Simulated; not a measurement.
This guess for Ga2B3Sb5 is about to be relaxed.

```xyz
10
Lattice="-1.9531 1.9531 13.8106 1.9531 -1.9531 13.8106 1.9531 1.9531 -13.8106" Properties=species:S:1:pos:R:3 pbc="T T T"
Ga    0.0000    0.0000   19.3348
Ga    0.0000    0.0000    8.2864
B     0.0000    0.0000    2.7621
B     0.0000    0.0000   13.8106
B     0.0000    0.0000   24.8591
Sb    1.9531    0.0000    4.1432
Sb    0.0000    1.9531    1.3811
Sb    0.0000    1.9531   12.4295
Sb    1.9531    0.0000    9.6674
Sb    0.0000    1.9531    6.9053
```

Computed with an electronic-structure code, DFT PBE, scalar-relativistic, plane waves, PAW. Cutoff 420 eV, Gaussian smearing, Γ-centred meshes. Cell and atoms relax first on a coarse mesh and then on a finer one. In between, the cell is made exact in the group found at 0.06 Å. In metals the finer mesh still leaves noise of several meV/atom or more. The steps can't lower the symmetry of their start. No spin polarisation.

A guess keeps its type if space group and coordination stay and the shape of the cell changes little (axis ratios within about 15 %, angles within 6°); the volume may change.

Question: Does this structure survive the relaxation?

Answer: It keeps its type. The symmetry stays I-4m2 (No. 119). The volume per atom grows by 6.8 %, from 21.1 to 22.5 Å³. The shortest distance goes from 2.39 Å (B–Sb and Ga–Sb) to 2.35 Å (B–Sb). The ratio c/a of the conventional cell changes by a factor of 1.03. Counting neighbours within 15 % of an atom's shortest distance, the start has B 4, Ga 4, Sb 4 and the end B 4, Ga 4, Sb 4.

The last run used a 14×14×14 mesh for its 10-atom cell and Gaussian smearing of 0.10 eV. Spin–orbit coupling, which can matter for Sb, is left out. Symmetry constrained the relaxation, so the result can be a saddle point.

Wall-clock times with 10 atoms in the input, where recorded: PBE single point, 10 s; PBE cell relaxation (2 runs), 84 s to 8.3 min each. They ran on 4 threads of Arm Neoverse V1. Launch command: `dft run input.yaml --threads 4 --pin off --max-ram 8192MiB --backend cpu --events-out ev --progress --plain --runs-dir out`. Each time covers all that its run computed. The hosts were shared with other jobs. The program was a development build.
